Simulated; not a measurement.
Method: DFT PBE, scalar-relativistic, plane waves, PAW. All cells share a 420 eV cutoff and Γ-centred k meshes spaced at most about 0.3 Å⁻¹ (about 0.25 or finer for metals, 2π included). Spin is collinear.

All energies are static (0 K, no zero-point motion).

Compare these two cells of Ni₂Pt₃, each relaxed at this level.

A. (parallel moments up to 0.9 μB)

```yaml
crystal:
  lattice:
    - [2.73542, 0.00000, 0.00000]
    - [-1.36771, 2.36894, 0.00000]
    - [0.00000, 0.00000, 21.76323]
  atoms:
    - { symbol: Ni, position: [0.00000, 0.00000, 0.00000] }
    - { symbol: Ni, position: [0.33333, 0.66667, 0.30594] }
    - { symbol: Ni, position: [0.33333, 0.66667, 0.50000] }
    - { symbol: Ni, position: [0.33333, 0.66667, 0.69407] }
    - { symbol: Pt, position: [0.00000, 0.00000, 0.20938] }
    - { symbol: Pt, position: [0.00000, 0.00000, 0.40302] }
    - { symbol: Pt, position: [0.00000, 0.00000, 0.59698] }
    - { symbol: Pt, position: [0.00000, 0.00000, 0.79062] }
    - { symbol: Pt, position: [0.33333, 0.66667, 0.09676] }
    - { symbol: Pt, position: [0.33333, 0.66667, 0.90324] }
```

B. (parallel moments up to 0.9 μB)

```yaml
crystal:
  lattice:
    - [2.72144, 0.00000, 0.00000]
    - [-1.36072, 2.35683, 0.00000]
    - [0.00000, 0.00000, 22.00605]
  atoms:
    - { symbol: Ni, position: [0.33333, 0.66667, 0.04262] }
    - { symbol: Ni, position: [0.33333, 0.66667, 0.45738] }
    - { symbol: Ni, position: [0.66667, 0.33333, 0.54262] }
    - { symbol: Ni, position: [0.66667, 0.33333, 0.95738] }
    - { symbol: Pt, position: [0.33333, 0.66667, 0.25000] }
    - { symbol: Pt, position: [0.33333, 0.66667, 0.63886] }
    - { symbol: Pt, position: [0.33333, 0.66667, 0.86114] }
    - { symbol: Pt, position: [0.66667, 0.33333, 0.13886] }
    - { symbol: Pt, position: [0.66667, 0.33333, 0.36114] }
    - { symbol: Pt, position: [0.66667, 0.33333, 0.75000] }
```

Problem. Which placement of the atoms is lower in energy, and by how much?

Solution. A is lower, by 52 meV/atom. The two share one framework of sites and differ in which element sits where. A has Ni and Pt ordered on hcp sites, space group P-6m2 (No. 187), 14.1 Å³/atom and no gap on its mesh; B has Ni and Pt ordered on hcp sites, space group P6_3/mmc (No. 194), 14.1 Å³/atom and no gap. Counting all near atoms (those within 1.25 times the shortest distance at each site), A and B both have Ni 12, Pt 12. In A, Ni on a site of symmetry -6m2 has 6 Pt at 2.63 Å and 6 Ni at 2.74 Å; Ni on a site of symmetry 3m has 6 Pt at 2.63–2.64 Å and 6 Ni at 2.74 Å; around Pt on its first site lie 3 Ni at 2.63 Å, 6 Pt at 2.74 Å and 3 Pt at 2.92 Å; 3 more sites not described. In B, around Ni lie 3 Ni at 2.45 Å, 3 Pt at 2.64 Å and 6 Ni at 2.72 Å; Pt on a site of symmetry -6m2 has 6 Pt at 2.72 Å and 6 Pt at 2.91 Å; Pt on a site of symmetry 3m is surrounded by 3 Ni at 2.64 Å, 6 Pt at 2.72 Å and 3 Pt at 2.91 Å. Both come from invented guesses. Shaken at random and relaxed again, A came back.

Spin–orbit coupling, which can matter for Pt, is left out. Another magnetic order may lie lower. Cells without such a test can be saddle points.
